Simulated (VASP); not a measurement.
**SiC (Moissanite) with LDA: from relaxation to properties**

Wanted: the relaxed cell of SiC (Moissanite) and its properties. The steps: full relaxation (LDA), second relaxation, density, ELF and potential (LDA), band structure (LDA), total and projected DOS (LDA), electric field gradients (LDA) and dielectric tensor and Born charges (LDA). The start is a cell from a database of measured crystal structures.

Method: LDA; plane waves and PAW (Si, C), in VASP 6.6.1.

## Step 1: The structure

Before any relaxation, the start is as follows. Symmetry: P6_3mc, No. 186, hexagonal system. Conventional cell: a = 3.076 Å, b = 3.076 Å, c = 5.048 Å, α = 90.00°, β = 90.00°, γ = 120.00°. Nearest to Si lie 4 C at 1.87 to 1.94 Å. Nearest to C lie 4 Si at 1.87 to 1.94 Å. Farther neighbours are not listed.

Coordinates:

```cif
data_structure
_symmetry_space_group_name_H-M 'P6_3mc'
_symmetry_Int_Tables_number 186
_cell_length_a 3.0760
_cell_length_b 3.0760
_cell_length_c 5.0480
_cell_angle_alpha 90.000
_cell_angle_beta 90.000
_cell_angle_gamma 120.000
_cell_volume 41.36
loop_
_atom_site_label
_atom_site_type_symbol
_atom_site_symmetry_multiplicity
_atom_site_Wyckoff_symbol
_atom_site_fract_x
_atom_site_fract_y
_atom_site_fract_z
_atom_site_occupancy
Si1 Si 2 b 0.33333 0.66667 0.00000 1
C1 C 2 b 0.33333 0.66667 0.38500 1
```

## Step 2: Full relaxation (LDA)

Properties are meant for the cell that this level of theory prefers, so cell and atoms are relaxed first (ISIF = 3) until forces and stress are small; EDIFFG sets the threshold. LDA, the lowest rung, knows the local density alone.

INCAR

```
SYSTEM = SiC
PREC = Accurate
ENCUT = 520
EDIFF = 1E-06
NELM = 100
ISMEAR = 0
SIGMA = 0.05
LREAL = .FALSE.
ALGO = Normal
GGA = CA
NBANDS = 14
LORBIT = 11
LWAVE = .FALSE.
LCHARG = .FALSE.
KPAR = 4
IBRION = 2
NSW = 60
ISIF = 3
EDIFFG = -0.01
```

POSCAR

```
SiC
1.0
    3.0760000000      0.0000000000      0.0000000000
   -1.5380000000      2.6638941420      0.0000000000
    0.0000000000      0.0000000000      5.0480000000
Si C
2 2
Direct
    0.3333333333      0.6666666667      0.0000000000
    0.6666666667      0.3333333333      0.5000000000
    0.3333333333      0.6666666667      0.3850000000
    0.6666666667      0.3333333333      0.8850000000
```

KPOINTS

```
Automatic mesh
0
Gamma
10 10 5
0 0 0
```

The projector-augmented-wave data sets are Si and C (LDA family, release 64).

Started as:

```console
> mpirun -np 4 vasp_std
```

Log:

```text
[banner, memory and clock lines left out]
running    4 mpi-ranks, on    1 nodes
 distrk:  each k-point on    1 cores,    4 groups
 distr:  one band on    1 cores,    1 groups

 POSCAR found type information on POSCAR SiC
 POSCAR found :  2 types and       4 ions
 LDA part: xc-table for (Slater(with rela. corr.)+CA(PZ))
 , standard interpolation
 POSCAR, INCAR and KPOINTS ok, starting setup
 FFT: planning ... GRIDC
 FFT: planning ... GRID_SOFT
 FFT: planning ... GRID
 WAVECAR not read
 entering main loop
       N       E                     dE             d eps       ncg     rms          rms(c)
DAV:   1     0.256226279870E+02    0.25623E+02   -0.71509E+03  1176   0.102E+03
DAV:   2    -0.344098961169E+02   -0.60033E+02   -0.55139E+02  1620   0.174E+02
DAV:   3    -0.373095888793E+02   -0.28997E+01   -0.28871E+01  1632   0.358E+01
DAV:   4    -0.373385844783E+02   -0.28996E-01   -0.28990E-01  1326   0.443E+00
DAV:   5    -0.373389670652E+02   -0.38259E-03   -0.38256E-03  1638   0.474E-01    0.129E+01
DAV:   6    -0.333904772933E+02    0.39485E+01   -0.93659E+00  1488   0.187E+01    0.594E+00
DAV:   7    -0.332763626420E+02    0.11411E+00   -0.11162E+00  1626   0.659E+00    0.243E+00
DAV:   8    -0.332375796162E+02    0.38783E-01   -0.62772E-02  1368   0.162E+00    0.711E-01
DAV:   9    -0.332322262303E+02    0.53534E-02   -0.86574E-03  1458   0.652E-01    0.119E-01
DAV:  10    -0.332322842337E+02   -0.58003E-04   -0.55671E-04  1470   0.162E-01    0.631E-02
DAV:  11    -0.332322875822E+02   -0.33485E-05   -0.18973E-05  1512   0.355E-02    0.181E-02
DAV:  12    -0.332322864463E+02    0.11359E-05   -0.32179E-06  1422   0.116E-02    0.676E-03
DAV:  13    -0.332322861258E+02    0.32047E-06   -0.10974E-06   870   0.652E-03
   1 F= -.33232286E+02 E0= -.33232286E+02  d E =-.332323E+02
 curvature:   0.00 expect dE= 0.000E+00 dE for cont linesearch  0.000E+00
 trial: gam= 0.00000 g(F)=  0.104E+00 g(S)=  0.407E-01 ort = 0.000E+00 (trialstep = 0.100E+01)
 search vector abs. value=  0.145E+00
 bond charge predicted
       N       E                     dE             d eps       ncg     rms          rms(c)
DAV:   1    -0.332773756408E+02   -0.45089E-01   -0.85724E+00  1236   0.223E+01    0.159E+00
DAV:   2    -0.332537688708E+02    0.23607E-01   -0.17589E-01  1596   0.325E+00    0.673E-01
DAV:   3    -0.332400425597E+02    0.13726E-01   -0.22300E-02  1440   0.124E+00    0.168E-01
DAV:   4    -0.332398566495E+02    0.18591E-03   -0.47930E-03  1578   0.459E-01    0.106E-01
DAV:   5    -0.332398241626E+02    0.32487E-04   -0.13391E-04  1410   0.889E-02    0.609E-02
DAV:   6    -0.332398115692E+02    0.12593E-04   -0.15299E-05  1530   0.272E-02    0.161E-02
DAV:   7    -0.332398108407E+02    0.72850E-06   -0.33377E-06  1392   0.146E-02
   2 F= -.33239811E+02 E0= -.33239811E+02  d E =-.752471E-02
[...]
3 F= -.33273480E+02 E0= -.33273480E+02  d E =-.411940E-01
[...]
4 F= -.33273483E+02 E0= -.33273483E+02  d E =-.411971E-01
[...]
5 F= -.33276069E+02 E0= -.33276069E+02  d E =-.258592E-02
[...]
6 F= -.33276143E+02 E0= -.33276143E+02  d E =-.265970E-02
[...]
7 F= -.33276148E+02 E0= -.33276148E+02  d E =-.536699E-05
 trial-energy change:   -0.000005  1 .order   -0.000006   -0.000072    0.000060
 step:   0.4831(harm=  0.4831)  dis= 0.00007  next Energy=   -33.276163 (dE=-0.198E-04)
 bond charge predicted
       N       E                     dE             d eps       ncg     rms          rms(c)
DAV:   1    -0.332761679271E+02   -0.19017E-04   -0.22248E-04  1338   0.117E-01    0.185E-02
DAV:   2    -0.332761634853E+02    0.44418E-05   -0.85556E-06  1404   0.209E-02    0.942E-03
DAV:   3    -0.332761624664E+02    0.10189E-05   -0.19018E-06   930   0.931E-03    0.207E-03
DAV:   4    -0.332761623934E+02    0.73006E-07   -0.16157E-07   612   0.353E-03
   8 F= -.33276162E+02 E0= -.33276162E+02  d E =-.195082E-04
 curvature:  -0.24 expect dE=-0.117E-07 dE for cont linesearch -0.116E-07
 trial: gam= 0.00000 g(F)=  0.198E-08 g(S)=  0.466E-07 ort =-0.198E-05 (trialstep = 0.805E+00)
 search vector abs. value=  0.486E-07
 reached required accuracy - stopping structural energy minimisation
```

Wall time 9.6 s (4 MPI ranks of Intel Xeon 6975P-C (Granite Rapids), shared host); peak memory 0.56 GiB.

The logs omit lines about the potential files and the build; timing stands in the text.

Parts of OUTCAR (step 2):

```text
ion  position               nearest neighbor table
   1  0.333  0.667  0.000-   4 1.87   4 1.87   4 1.87   3 1.94   2 3.09   2 3.09   2 3.09   2 3.09
                             2 3.09   2 3.09
   2  0.667  0.333  0.500-   3 1.87   3 1.87   3 1.87   4 1.94   1 3.09   1 3.09   1 3.09   1 3.09
                             1 3.09   1 3.09
   3  0.333  0.667  0.385-   2 1.87   2 1.87   2 1.87   1 1.94
   4  0.667  0.333  0.885-   1 1.87   1 1.87   1 1.87   2 1.94

  LATTYP: Found a hexagonal cell.
 ALAT       =     3.0760000000
 C/A-ratio  =     1.6410923277

 Subroutine GETGRP returns: Found 12 space group operations
 (whereof  6 operations were pure point group operations)

The static configuration has the point symmetry C_3v.
 The point group associated with its full space group is C_6v.

 Found     42 irreducible k-points:

   k-points           NKPTS =     42   k-points in BZ     NKDIM =     42   number of bands    NBANDS=     14

   dimension x,y,z NGX =    24 NGY =   24 NGZ =   40
   dimension x,y,z NGXF=    48 NGYF=   48 NGZF=   80

   ENCUT  =  520.0 eV  38.22 Ry    6.18 a.u.   5.72  5.72  9.39*2*pi/ulx,y,z

   NELECT =      16.0000    total number of electrons

 k-points in reciprocal lattice and weights: Automatic mesh
   0.00000000  0.00000000  0.00000000       0.002
   0.10000000 -0.00000000  0.00000000       0.012
   0.20000000 -0.00000000  0.00000000       0.012
   0.30000000  0.00000000  0.00000000       0.012
   0.40000000 -0.00000000  0.00000000       0.012
   0.50000000  0.00000000  0.00000000       0.006
   0.10000000  0.10000000  0.00000000       0.012
   0.20000000  0.10000000  0.00000000       0.024
   0.30000000  0.10000000  0.00000000       0.024
[...]
0.40000000  0.20000000  0.40000000       0.024
   0.30000000  0.30000000  0.40000000       0.024

 average (electrostatic) potential at core
       1 -81.6868       2 -81.6868       3 -48.7577       4 -48.7577

 E-fermi :   8.6672

 k-point     1 :       0.0000    0.0000    0.0000
  band No.  band energies     occupation
    ...
      4       7.0899      2.00000
      5       7.0899      2.00000
      6       8.2987      2.00000
      7       8.4139      2.00000
      8       8.4139      2.00000
      9      13.3247      0.00000
     10      14.8169      0.00000
     11      15.0710      0.00000
     12      15.0710      0.00000
     13      16.2160      0.00000
    ...

 k-point     2 :       0.1000   -0.0000    0.0000
  band No.  band energies     occupation
    ...
      4       6.1406      2.00000
      5       6.7898      2.00000
      6       7.7822      2.00000
      7       8.1815      2.00000
      8       8.3171      2.00000
      9      13.7430      0.00000
     10      14.6959      0.00000
     11      15.2734      0.00000
     12      15.4261      0.00000
     13      16.3669      0.00000
    ...

 k-point     3 :       0.2000   -0.0000    0.0000
  band No.  band energies     occupation
    ...
      4       4.2289      2.00000
      5       6.1728      2.00000
      6       6.3269      2.00000
      7       7.7509      2.00000
      8       8.0056      2.00000
      9      12.9296      0.00000
     10      14.9285      0.00000
     11      15.6259      0.00000
     12      16.0159      0.00000
     13      16.1283      0.00000
    ...

  Total       -0.0010596     -0.0010596     -0.0012707      0.0000000      0.0000000      0.0000000
  in kB       -0.0417631     -0.0417631     -0.0500828      0.0000000      0.0000000      0.0000000
  external PRESSURE =      -0.0445363 kB  Pullay stress =       0.0000000 kB

  energy-cutoff  :      520.00
  volume of cell :       40.65
      direct lattice vectors                 reciprocal lattice vectors
     3.058102209  0.000000000 -0.000000000     0.327000189  0.188793647  0.000000000
    -1.529051105  2.648394201  0.000000000     0.000000000  0.377587294  0.000000000
     0.000000000  0.000000000  5.019089139     0.000000000  0.000000000  0.199239339

 POSITION                                       TOTAL-FORCE (eV/Angst)
 -----------------------------------------------------------------------------------
     -0.00000      1.76560      0.02308         0.000000      0.000000      0.000101
      1.52905      0.88280      2.53263        -0.000000      0.000000      0.000101
     -0.00000      1.76560      1.90927         0.000000     -0.000000     -0.000101
      1.52905      0.88280      4.41881        -0.000000      0.000000     -0.000101
 -----------------------------------------------------------------------------------
    total drift:                               -0.000000      0.000000     -0.000138

  FREE ENERGIE OF THE ION-ELECTRON SYSTEM (eV)
  ---------------------------------------------------
  free  energy   TOTEN  =       -33.2761623934 eV

  energy  without entropy=      -33.2761623934  energy(sigma->0) =      -33.27616239

 reached required accuracy - stopping structural energy minimisation

 total charge
# of ion       s       p       d       tot
------------------------------------------
    1        0.716   0.991   0.000   1.707
    2        0.716   0.991   0.000   1.707
    3        0.830   1.729   0.000   2.559
    4        0.830   1.729   0.000   2.559
--------------------------------------------------
tot          3.092   5.441   0.000   8.532

[... 3 further parts left out ...]
```

The gap is read on the k-mesh alone, so it is an upper bound where the band edges lie off the mesh. The run keeps the 12 symmetry operations of its start, so it cannot find a distortion of lower symmetry.

The steps of the relaxation:

```csv
step,energy less that of the first step (eV),largest force (eV/Å),pressure (GPa),volume (Å³)
1,0.0000,0.7346,-3.58,41.36
2,-0.0075,0.6646,4.06,39.99
3,-0.0412,0.0765,0.19,40.61
4,-0.0412,0.0610,0.27,40.60
5,-0.0438,0.0132,0.17,40.62
6,-0.0439,0.0025,0.19,40.62
7,-0.0439,0.0021,-0.15,40.68
8,-0.0439,0.0001,0.00,40.65
```

```csv
"conventional cell, symmetrised",before,after,change
a (Å),3.076,3.058,-0.6 %
b (Å),3.076,3.058,-0.6 %
c (Å),5.048,5.019,-0.6 %
volume (Å³/atom),10.34,10.16,-1.7 %
```

The atoms that moved most (Å, as changes of fractional coordinates times the final cell):

```csv
atom,dx,dy,dz,length
Si1,0.000,0.000,0.023,0.023
C3,0.000,0.000,-0.023,0.023
C4,0.000,0.000,-0.023,0.023
Si2,0.000,0.000,0.023,0.023
```

Final coordinates:

```cif
data_structure
_symmetry_space_group_name_H-M 'P 1'
_symmetry_Int_Tables_number 1
_cell_length_a 3.0581
_cell_length_b 3.0581
_cell_length_c 5.0191
_cell_angle_alpha 90.000
_cell_angle_beta 90.000
_cell_angle_gamma 120.000
_cell_volume 40.65
loop_
_atom_site_label
_atom_site_type_symbol
_atom_site_fract_x
_atom_site_fract_y
_atom_site_fract_z
_atom_site_occupancy
Si1 Si 0.33333 0.66667 0.00460 1
Si2 Si 0.66667 0.33333 0.50460 1
C3 C 0.33333 0.66667 0.38040 1
C4 C 0.66667 0.33333 0.88040 1
```

This step gave:

```
electrons                       : 16
bands                           : 14
irreducible k-points            : 42
symmetry operations             : 12
free energy (TOTEN)             : -33.28 eV
Fermi energy                    : 8.667 eV
pressure                        : -0.004454 GPa
metallic                        : no
valence top at k                : 0, 0, 0
conduction bottom at k          : 0.3, 0.3, 0
least direct gap at k           : 0.5, 0, 0
SCF cycles over all ionic steps : 49
gap on the k-mesh               : 2.279 eV
least direct gap on the k-mesh  : 3.908 eV
```

It ends with forces under 0.001 eV/Å and a pressure of 0.00 GPa. The volume lies -1.7 % from that of the database's start, which holds the thermal and zero-point expansion of its experiment.

## Step 3: Second relaxation

A relaxation keeps the plane waves of the cell it began with, so it is repeated from the new cell, on a basis made for it. The mesh changes with the cell too.

INCAR is that of step 2.

POSCAR

```
SiC
1.0
    3.0581022093      0.0000000000      0.0000000000
   -1.5290511047      2.6483942006      0.0000000000
    0.0000000000      0.0000000000      5.0190891393
Si C
2 2
Direct
    0.3333333333      0.6666666667      0.0045990563
    0.6666666667      0.3333333333      0.5045990563
    0.3333333333      0.6666666667      0.3804009437
    0.6666666667      0.3333333333      0.8804009437
```

KPOINTS

```
Automatic mesh
0
Gamma
10 10 6
0 0 0
```

Started as:

```console
> mpirun -np 4 vasp_std
```

Log:

```text
[... set-up lines as in an earlier step ...]
 entering main loop
       N       E                     dE             d eps       ncg     rms          rms(c)
DAV:   1     0.286378804525E+02    0.28638E+02   -0.74210E+03  1568   0.103E+03
DAV:   2    -0.344845144107E+02   -0.63122E+02   -0.56881E+02  2190   0.174E+02
DAV:   3    -0.374431004247E+02   -0.29586E+01   -0.29438E+01  2162   0.359E+01
DAV:   4    -0.374711678467E+02   -0.28067E-01   -0.28058E-01  1802   0.433E+00
DAV:   5    -0.374715330530E+02   -0.36521E-03   -0.36517E-03  2144   0.459E-01    0.131E+01
DAV:   6    -0.334421237558E+02    0.40294E+01   -0.94681E+00  2018   0.188E+01    0.608E+00
DAV:   7    -0.333201796764E+02    0.12194E+00   -0.11987E+00  2168   0.676E+00    0.247E+00
DAV:   8    -0.332813955759E+02    0.38784E-01   -0.67347E-02  1850   0.167E+00    0.726E-01
DAV:   9    -0.332758616031E+02    0.55340E-02   -0.93232E-03  1946   0.674E-01    0.119E-01
DAV:  10    -0.332759128008E+02   -0.51198E-04   -0.52103E-04  1940   0.161E-01    0.626E-02
DAV:  11    -0.332759164532E+02   -0.36524E-05   -0.15668E-05  2006   0.334E-02    0.189E-02
DAV:  12    -0.332759153211E+02    0.11321E-05   -0.29582E-06  1964   0.108E-02    0.652E-03
DAV:  13    -0.332759149548E+02    0.36629E-06   -0.12221E-06  1108   0.682E-03
   1 F= -.33275915E+02 E0= -.33275915E+02  d E =-.332759E+02
 curvature:   0.00 expect dE= 0.000E+00 dE for cont linesearch  0.000E+00
 trial: gam= 0.00000 g(F)=  0.219E-11 g(S)=  0.893E-07 ort = 0.000E+00 (trialstep = 0.100E+01)
 search vector abs. value=  0.894E-07
 reached required accuracy - stopping structural energy minimisation
```

Wall time 4 s (4 MPI ranks); peak memory 0.57 GiB; 13 s of CPU time.

OUTCAR, selected parts (step 3):

```text
  LATTYP: Found a hexagonal cell.
 ALAT       =     3.0581022093
 C/A-ratio  =     1.6412430965

 Found     56 irreducible k-points:

   k-points           NKPTS =     56   k-points in BZ     NKDIM =     56   number of bands    NBANDS=     14

   ENCUT  =  520.0 eV  38.22 Ry    6.18 a.u.   5.69  5.69  9.33*2*pi/ulx,y,z

   NELECT =      16.0000    total number of electrons

 E-fermi :   8.7002

 k-point     2 :       0.1000   -0.0000    0.0000
  band No.  band energies     occupation
    ...
      4       6.1406      2.00000
      5       6.7897      2.00000
      6       7.7822      2.00000
      7       8.1815      2.00000
      8       8.3171      2.00000
      9      13.7430      0.00000
     10      14.6959      0.00000
     11      15.2734      0.00000
     12      15.4261      0.00000
     13      16.3669      0.00000
    ...

 k-point     3 :       0.2000   -0.0000    0.0000
  band No.  band energies     occupation
    ...
      4       4.2289      2.00000
      5       6.1728      2.00000
      6       6.3269      2.00000
      7       7.7509      2.00000
      8       8.0056      2.00000
      9      12.9296      0.00000
     10      14.9285      0.00000
     11      15.6259      0.00000
     12      16.0158      0.00000
     13      16.1283      0.00000
    ...

  Total        0.0018226      0.0018226      0.0008736     -0.0000000      0.0000000      0.0000000
  in kB        0.0718358      0.0718358      0.0344311     -0.0000000      0.0000000      0.0000000
  external PRESSURE =       0.0593676 kB  Pullay stress =       0.0000000 kB

  energy-cutoff  :      520.00
  volume of cell :       40.65
      direct lattice vectors                 reciprocal lattice vectors
     3.058102209  0.000000000  0.000000000     0.327000189  0.188793647  0.000000000
    -1.529051105  2.648394201  0.000000000     0.000000000  0.377587294  0.000000000
     0.000000000  0.000000000  5.019089139     0.000000000  0.000000000  0.199239339

 POSITION                                       TOTAL-FORCE (eV/Angst)
 -----------------------------------------------------------------------------------
     -0.00000      1.76560      0.02308        -0.000000      0.000000     -0.000003
      1.52905      0.88280      2.53263         0.000000     -0.000000     -0.000003
     -0.00000      1.76560      1.90927         0.000000     -0.000000      0.000003
      1.52905      0.88280      4.41881        -0.000000      0.000000      0.000003
 -----------------------------------------------------------------------------------
    total drift:                               -0.000000      0.000000     -0.000208

  FREE ENERGIE OF THE ION-ELECTRON SYSTEM (eV)
  ---------------------------------------------------
  free  energy   TOTEN  =       -33.2759149548 eV

  energy  without entropy=      -33.2759149548  energy(sigma->0) =      -33.27591495

 total charge
# of ion       s       p       d       tot
------------------------------------------
    1        0.716   0.991   0.000   1.707
    2        0.716   0.991   0.000   1.707
    3        0.830   1.729   0.000   2.559
    4        0.830   1.729   0.000   2.559
--------------------------------------------------
tot          3.092   5.441   0.000   8.533

[... 5 parts as in an earlier step ...]

[... 6 further parts left out ...]
```

CONTCAR:

```
SiC
   1.00000000000000
     3.0581022092999999    0.0000000000000000    0.0000000000000000
    -1.5290511046999999    2.6483942005999999    0.0000000000000000
     0.0000000000000000    0.0000000000000000    5.0190891393000001
  Si              C
     2     2
Direct
     0.3333333332999970    0.6666666667000030    0.0045990563000018
     0.6666666667000030    0.3333333332999970    0.5045990563000018
     0.3333333332999970    0.6666666667000030    0.3804009437000033
     0.6666666667000030    0.3333333332999970    0.8804009437000033
```

Little changed from the start: no atom moved by 0.005 Å and no cell edge by 0.1 %.

This step gave:

```yaml
irreducible_k_points: 56
fermi_energy: 8.700 eV
pressure: 0.005937 GPa
scf_cycles_over_all_ionic_steps: 13
```

It ends with forces under 0.001 eV/Å and a pressure of 0.01 GPa. The volume moved by under 0.01 %: the run met its threshold at the first step.

(Part 1 of 4 ends here.)

[Lines on the potential files, build, host, timing and source positions are cut from VASP's logs without a mark.]

[Logs are printed without paths, hosts, clocks, repeated set-up lines and the standing remarks that a program may print on its own settings, such as how far it seeks lower states.]

[Hosts, paths, dates, database ids (printed as entryN), source tags and the programs' standing remarks are cut or masked in the printed files.]

[A measured line is paired with the nearest computed mode of its activity, which favours agreement.]

[In band tables of VASP the shares of atoms and orbitals are scaled to a sum of 1 inside the atoms' spheres.]
